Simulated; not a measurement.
An input:

```yaml
crystal:
  lattice:
    - [0.0, 2.3350137735, 2.3350137735]
    - [2.3350137735, 0.0, 2.3350137735]
    - [2.3350137735, 2.3350137735, 0.0]
  atoms:
    - { symbol: Ce, position: [0.0, 0.0, 0.0], spin: 1.0 }
hamiltonian:
  xc: r2scan
  pseudopotentials:
    kind: paw
    paw:
      Ce: "pseudopotentials/Ce.paw"
basis:
  ecutwfc: 500
  fft_grid_basis: typed
kpoints:
  mp_grid: { grid: [12, 12, 12], shift: [0, 0, 0] }
magnetization:
  spin_polarized: true
scf:
  occupations: { method: cold, width: 0.2 }
  lower_state_search: "off"
output:
  stress: true
```

and its output:

```
band count auto-derived: 16, from the close of a first SCF at 11 (N_el = 12.0; filled up to band 6; 11 by the electrons, moments and atoms)
Engine: dft, aarch64-unknown-linux-gnu
Pseudopotentials: kind: paw
Pseudopotential: Ce, paw, valence charge 12, recommended cutoff 500 eV (meta_gga) 
Functional definition: r2SCAN
  parameter k0 = 0.174
  parameter k1 = 0.065
  parameter a1 = 4.9479
  exchange = r2scan_x(k0 = k0, k1 = k1, a1 = a1)
  correlation = r2scan_c
Crystal: 1 atoms, lattice volume = 25.462 Å³
Basis set: ecut = 500 eV, 645 PW (Γ), exchange–correlation on 100×100×100 points (64 copies of the dense FFT grid, shifted against one another)
Bands: 11, of which v1, the nominal top of the filled ones, is band 6 counted from 1 (5 counted from 0)
Symmetry: 48 space group operations
Space group: Fm-3m (ITA 225), of the structure as read, at distance tolerance 2.9e-5 Å
Magnetic group: BNS 225.116 (UNI 1618), of the structure as read, at distance tolerance 2.9e-5 Å
k-points: 72 of 1728
Non-local potential: Ce, projectors of the file, l = 0: 3, l = 1: 2, l = 2: 2, l = 3: 3
PAW form: soft (Blöchl's): semilocal exchange-correlation on the pseudo side does not see the compensation charge
PAW frozen core: Ce, regenerated for the run's functional (the file was generated under x = pbe(κ = 0.804, μ = 0.2195149727645171), c = pbe(β = 0.06672455060314922))
PAW one-centre angular grid: Ce, 2702 points (default); XC on 160 Gauss nodes
Initial density: superposition of atomic densities (chi_scale 0.1, normalization cell)
Starting moments: Σ|m| = 1 μB on 1 of 1 site
Initial wavefunctions: pseudopotential atomic-orbital guess
Functional: x = r2scan, c = r2scan; τ floored in thin density (d = 2e-4 eV/Å³)
SCF iter   1: F=—  HF=-6593.437264 eV  |F-HF|=—  |Δ(HF+E_count)|=         —  Δρ=1.42e-1 (↑1.42e-1 ↓1.32e-1)  dr2=1.19e1  dr2_τ=5.01e-2  dr2_m=1.80e-1  M=0.205 μB ∫|m|=0.207 μB  β_m=0.30  ethr=3.10e-3  ⟨swp⟩=4.1  Hψ=8169  notcnv=0
SCF iter   2: F=—  HF=-6590.455924 eV  |F-HF|=—  |Δ(HF+E_count)|=    2.98e0  S|Δr|=    0.00e0  Δρ=9.54e-2 (↑9.54e-2 ↓9.07e-2)  dr2=5.10e0  dr2_τ=3.97e-2  dr2_m=9.43e-2  M=0.172 μB ∫|m|=0.172 μB  β_m=0.30  ethr=3.10e-3  ⟨swp⟩=4.1  Hψ=5264  notcnv=0  defer=82  κ⁻¹=1.0e0(r=1)
SCF iter   3: F=—  HF=-6591.540878 eV  |F-HF|=—  |Δ(HF+E_count)|=    1.08e0  S|Δr|=    0.00e0  Δρ=2.22e-1 (↑2.22e-1 ↓1.07e-1)  dr2=2.33e1  dr2_τ=3.49e-2  dr2_m=8.29e-1  M=1.028 μB ∫|m|=1.028 μB  β_m=1.00  ethr=3.10e-3  ⟨swp⟩=6.5  Hψ=8508  notcnv=0  defer=72  κ⁻¹=1.1e-4(r=2)
SCF iter   4: F=—  HF=-6593.719597 eV  |F-HF|=—  |Δ(HF+E_count)|=    2.18e0  S|Δr|=    0.00e0  Δρ=3.96e-1 (↑3.96e-1 ↓8.76e-2)  dr2=4.75e1  dr2_τ=2.43e0  dr2_m=6.36e0  M=2.721 μB ∫|m|=2.721 μB  β_m=1.00  ethr=3.10e-3  ⟨swp⟩=4.4  Hψ=4739  notcnv=0  defer=21  κ⁻¹=3.4e-5(r=3)
...
SCF iter   5: F=-6589.704520 eV  HF=-6589.704520 eV  |F-HF|=1.20e-9  |Δ(HF+E_count)|=   2.10e-9  S|Δr|=    0.00e0  Δρ=3.73e-7 (↑1.51e-7 ↓3.73e-7)  dr2=3.06e-11  dr2_τ=1.31e-12  dr2_m=1.06e-11  M=0.000 μB ∫|m|=0.000 μB  ethr=1.00e-12  ⟨swp⟩=1.0  Hψ=6136  notcnv=0
WARN: the starting moments were not kept: the SCF closed with an absolute magnetisation of 3.1e-5 μB, where they sum to 1 μB in size (1 site). That is at most 0.1 of that sum. Measured as dr2_m measures the in/out step, that magnetisation stands 7.0e-10 eV from none, at or under the dr2_threshold of 1.0e-7 eV: it is no larger than a step whose dr2_m would equal this threshold. The system may hold no moment; this SCF shows only that its start led to no more than that. This SCF took its magnetisation from the state that an earlier stage of the run handed on, and the starting moments (crystal.atoms[].spin, magnetization.per_species, magnetization.initial_magnetization, or on a non-collinear deck that types none of these the spinor_matrix: blocks that start its atoms; where the total moment is fixed, keep their sum and leave initial_magnetization as it is) reach it only through that state. Under a hybrid functional, moments that its semilocal warm-up loses can be held through it (magnetization.spin_locking: {lock_spins: true, release_at_the_exchange_loop: true}, refused in a deck that types no crystal.atoms[].spin or magnetization.per_species, and beside md: or magnetic_configurations:, beside output.atomic_orbital_hamiltonian at one k-point under exchange of full range, and beside output.current_voltage). To try another start, change the starting moments or, where the run itself opened from a saved state (the deck's checkpoint.read, a session's seed or a resume), run it without that state.
SCF 2 converged in 5 iterations: F = -6589.704520 eV  dr2 = 3.06e-11
this state was not tested for a lower state beside it, because cold or Methfessel-Paxton smearing, or corrected tetrahedra, fill the levels in a way that the test cannot read (fill_not_monotonic; see scf.lower_state_search)
SCF converged after 30 iterations (25 of them on 11 bands)
Magnetization: 0.0000 μB (6.0000 up, 6.0000 down)
Absolute magnetization: 0.0000 μB (∫|ρ↑−ρ↓|, with the PAW one-centre terms)
Spin contamination: 0.0000 ħ² per cell (⟨S²⟩ above its minimum at these occupations)
Per-site moments (μB) at R_I (Å): [(2.547917312786456e-5, 1.3621608605598172)]
Free energy (F): -6589.704520 eV
Harris-Foulkes:  -6589.704520 eV  (|F-HF|=1.20e-9)
Internal energy: -6589.700699 eV  (E = F + TS)
E sigma→0 (E₀):  -6589.703246 eV
Entropy (-TS):   -0.003822 eV (-3.822 meV/atom)
Fermi energy:    17.293801 eV
--- Per-component energies (eV) ---
  E_band       = 22.633397
  E_kinetic    = 376.912743
  E_local      = -283.252670  (includes V_loc(G=0)·N_el)
  E_nonlocal   = -46.353078
  E_hartree    = 97.339961
  E_xc         = -221.169113
  E_vxc        = -281.139283  (∫ρ·V_xc dr)
  E_paw        = -5495.393696  (= ΣΔE_a)
  E_vpaw       = 46.574275  (= ΣTr[D̂ρ^β])
  E_aug_tail   = 0.000000  (compensation charges beyond the density's cutoff)
  E_vtau       = 15.211589  (kinetic-family band-sum trace: ∫τ·v_τ [+ j·A + Jᵃ·Aᵃ] dr)
  E_ewald      = -1017.867222
  E_core_change = 0.082377  (= ΣΔE_core)
  E_smearing   = -0.003822  (= −TS)
  E_closure    = 0.000000  (closes the sum)
  Σ components = -6589.704520   (vs F -6589.704520, Δ=0.00e0)
--- Stress (GPa, compression-positive) ---
       -0.253806      -0.000000       0.000000
        0.000000      -0.253806       0.000000
        0.000000      -0.000000      -0.253806
  P = ⅓ Tr σ = -0.2538 GPa (-2.538 kbar)
--- Band table (eV; the first three rows and the last of 144) ---
  k-point 0 ↑: bands = ["-18.9237", "0.5465", "0.5465", "0.5465", "14.4571", "16.9036", "17.6943", "17.6943", "17.6943", "18.6783", "18.6783", "18.6783", "19.0161", "19.0161", "19.0161", "22.6796"]
  k-point 1 ↑: bands = ["-18.8833", "0.2829", "0.5180", "0.5180", "14.7930", "16.8057", "17.6608", "17.7061", "17.7061", "18.4517", "18.4517", "18.6800", "19.0309", "19.3636", "19.3636", "22.5450"]
  k-point 2 ↑: bands = ["-18.7708", "-0.3906", "0.4414", "0.4414", "15.4597", "16.7598", "17.5660", "17.7431", "17.7431", "18.2346", "18.2346", "18.6847", "19.1479", "19.7739", "19.7739", "22.4224"]
  k-point 71 ↓: bands = ["-18.0489", "-1.6316", "-1.6316", "-0.7408", "15.8044", "17.3023", "17.3023", "17.6511", "18.1186", "18.1186", "18.1878", "18.4203", "19.1579", "19.1579", "21.8960", "26.5844"]
```

Command:

```sh
dft run input.yaml --threads 2 --pin off --max-ram 5120MiB --backend cpu --events-out ev --progress --plain --runs-dir out
```

On 2 threads of Arm Neoverse V2 (shared host) this took about 12 s of wall time and 23 s of CPU time, with 0.39 GiB at the peak.

The f occupation was not exhaustively searched.
